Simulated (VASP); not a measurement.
# GaAs: on-the-fly training of a machine-learned force field

GaAs, F-43m (no. 216), 64 atoms in the cell. PBEsol, machine-learned force field (on-the-fly training); PAW potentials As, Ga (PBE set).

Atoms in the training cell: 64; Temperature the field is meant for (K): 500; Ensemble of the training: NpT, Langevin, temperature ramp.

## Input

INCAR:
```
SYSTEM = GaAs
PREC = Normal ; ENCUT = 280
EDIFF = 1E-6 ; ISMEAR = 0
SIGMA = 0.05 ; ALGO = Normal
LREAL = Auto ; LASPH = .True.
NELM = 80 ; NELMIN = 4
LWAVE = .False. ; LCHARG = .False.
GGA = PS ; NCORE = 4
IBRION = 0 ; NSW = 3000
POTIM = 3 ; TEBEG = 150
TEEND = 650 ; ISYM = 0
MDALGO = 3 ; LANGEVIN_GAMMA = 10 10
ISIF = 3 ; RANDOM_SEED = 138976 0 0
LANGEVIN_GAMMA_L = 5 ; PMASS = 100
ML_LMLFF = .True. ; ML_MODE = train
NWRITE = 0 ; ML_MCONF = 600
ML_MB = 1200
```

KPOINTS:
```
k-points
0
Gamma
  1 1 1
```

POSCAR:
```
GaAs
1.0
   11.307400000000      0.000000000000      0.000000000000
    0.000000000000     11.307400000000      0.000000000000
    0.000000000000      0.000000000000     11.307400000000
As Ga
32 32
Direct
    0.870744743662      0.367972607342      0.373682128754
    0.127230991588      0.631028157839      0.375582130637
    0.122067509840      0.370835751692      0.628973039447
    0.383674583244      0.376447381940      0.368455637915
    0.619915196037      0.633490116679      0.376076546901
    0.865808842833      0.874555886272      0.368827620991
    0.121660833999      0.122410514407      0.371214974061
    0.627936369830      0.374665249455      0.621872324718
    0.877173644657      0.629403427704      0.616281691434
    0.123637723298      0.869795899910      0.624081193423
    0.868158009374      0.375109788602      0.874798968422
    0.123385104882      0.619439429904      0.872897711249
    0.119209125519      0.367808910557      0.126192771455
    0.369113501223      0.881209894942      0.378802400141
    0.614399065961      0.126443986431      0.369154005549
    0.375175410192      0.625231522680      0.614448875312
    0.623761399488      0.873642711686      0.630104624574
    0.868730936513      0.128916241919      0.619168565207
    0.373242084514      0.370540231167      0.882687344335
    0.628015086226      0.637903403981      0.878406174960
    0.879483750820      0.879460881598      0.871781161703
    0.124628410882      0.132165513917      0.872895798688
    0.626001819329      0.374887382809      0.128232660874
    0.873063699478      0.624191528262      0.126286138787
    0.125546667519      0.870410230046      0.129753257388
    0.368109921600      0.118626569067      0.618194765580
    0.380131005955      0.873086518374      0.869847428877
    0.618971975551      0.127234631148      0.869402741589
    0.368250022763      0.628258006593      0.118649958113
    0.623289059461      0.874964121512      0.122636934926
    0.874712963396      0.132103879755      0.122257225432
    0.368317789277      0.115253750437      0.123913457823
    0.498130832851      0.001406641174     -0.002463402329
    0.747460220052      0.246172511376     -0.002757980291
    0.750850204501     -0.002018250317      0.250532970548
    0.010088192865      0.002542325296     -0.008363141901
    0.259198558036      0.251845572121     -0.004995383305
    0.504813037255      0.500093685255     -0.003264509258
    0.746638437172      0.744728593009      0.000255331822
    0.255671418861     -0.001724810826      0.252233002061
    0.509952664912      0.243555066772      0.251366480308
    0.748373966110      0.494379312133      0.244556588432
    0.499918893062      0.002302191898      0.497179246401
    0.750288610349      0.253832226619      0.501573630969
    0.754609389549      0.002448284883      0.752589484810
    0.009692594575      0.503306711748      0.000687007441
    0.253767146135      0.745122891157     -0.001791949267
    0.004209035786      0.253347117994      0.258216009113
    0.250055572610      0.492240509098      0.260332597755
    0.505799172987      0.744382064310      0.257300477581
    0.000171937663     -0.009625176981      0.497769492962
    0.247299624136      0.258441453351      0.495797077867
    0.498654240548      0.498531435307      0.497989072132
    0.745149685722      0.751162532018      0.505713805011
    0.253310987413     -0.004921551105      0.743898779080
    0.500631304563      0.246250702211      0.746656177465
    0.741087104486      0.510349814826      0.754863819194
   -0.005167805147      0.754819199463      0.257123585117
   -0.012679590443      0.497087156452      0.497941313380
    0.253439806518      0.749355472935      0.498777271508
   -0.000309733745      0.259834227362      0.761461417142
    0.247215134671      0.495085108903      0.764287386034
    0.494801220617      0.746957380028      0.750194110986
    0.002564230031      0.755460329781      0.752074626643
```

Commands:
```
cat potpaw_PBE.64/As/POTCAR potpaw_PBE.64/Ga/POTCAR > POTCAR
# POSCAR: the crystal's sites, moved at random by about 0.06 A along each axis
mpirun -np 8 vasp_gam > vasp.out
cp ML_ABN ../ML_AB.train
cp ML_FFN ../ML_FF.train
```

## Result

- MD steps with a DFT calculation: 177
- MD steps: 3000
- Force error on the training data while learning (meV/Å): 28.6
- Energy error on the training data while learning (meV/atom): 0.353
- Last threshold of the force error (eV/Å): 0.0169

Errors on the training data as learning went on:

| MD step | Energy (meV/atom) | Forces (meV/Å) | Stress (kbar) |
|---|---|---|---|
| 1 | 0.523 | 29.9 | 205.08 |
| 5 | 0.004 | 24.5 | 0.05 |
| 8 | 0.038 | 19.2 | 0.09 |
| 12 | 0.088 | 18.0 | 0.14 |
| 135 | 0.131 | 17.5 | 0.30 |
| 569 | 0.126 | 18.0 | 0.30 |
| 1049 | 0.122 | 18.1 | 0.32 |
| 1317 | 0.143 | 19.3 | 0.42 |
| 1597 | 0.157 | 20.2 | 0.49 |
| 2005 | 0.192 | 21.8 | 0.60 |
| 2173 | 0.299 | 24.6 | 0.85 |
| 2458 | 0.371 | 27.2 | 0.93 |
| 2706 | 0.348 | 28.1 | 0.99 |
| 3000 | 0.353 | 28.6 | 0.99 |

DFT calculations in each fifth of the run: 44, 23, 36, 40, 34.

ML_LOGFILE:
```
ML_LOGFILE 0.2.5

* MEMORY INFORMATION ********************

Estimated memory consumption for ML force field generation (MB):

Persistent allocations for force field  :    402.4
|
|-- CMAT for basis  :     30.6
|-- SINV for basis  :      7.6
|-- FMAT for basis  :    336.3
|-- DESC for basis  :      3.3
|-- DESC product matrix  :      3.9

Persistent allocations for ab initio data     :      3.3
|
|-- Ab initio data  :      3.1
|-- Ab initio data (new)  :      0.1

Temporary allocations for sparsification  :    170.2
|
|-- SVD matrices  :    170.1

Other temporary allocations  :     22.5
|
|-- Descriptors  :      4.1
|-- Regression  :     13.5
|-- Prediction  :      4.9

Total memory consumption  :    605.8

********************

* MACHINE LEARNING SETTINGS ********************

General settings
------------------------------------------------------------
Machine learning operation mode in strings (supertag)  :         train (I) ML_MODE
Machine learning operation mode  :             0     ML_ISTART
Machine learning force field type  :        kernel     ML_TYPE
Controls the verbosity of the output at each MD step when machine learning is used  :             1     ML_OUTPUT_MODE
[... 436 lines left out ...]

Program part                                         system clock (sec)       cpu time (sec)
---------------------------------------------------|--------------------|-------------------
Setup (file I/O, parameters,...)                   |              0.300 |              0.285
Descriptor and design matrix                       |             59.865 |             58.816
Sparsification of configurations                   |              4.282 |              4.211
Regression                                         |              7.116 |              6.985
Prediction                                         |             85.903 |             84.472
---------------------------------------------------|--------------------|-------------------
TOTAL                                              |            157.466 |            154.769

********************
```

Limits: These errors are on the data that the field was fitted to, not on fresh structures.

VASP 6.6.1 took 2246 s on 8 cores (Intel Xeon 6975P-C (Granite Rapids)), a shared host.
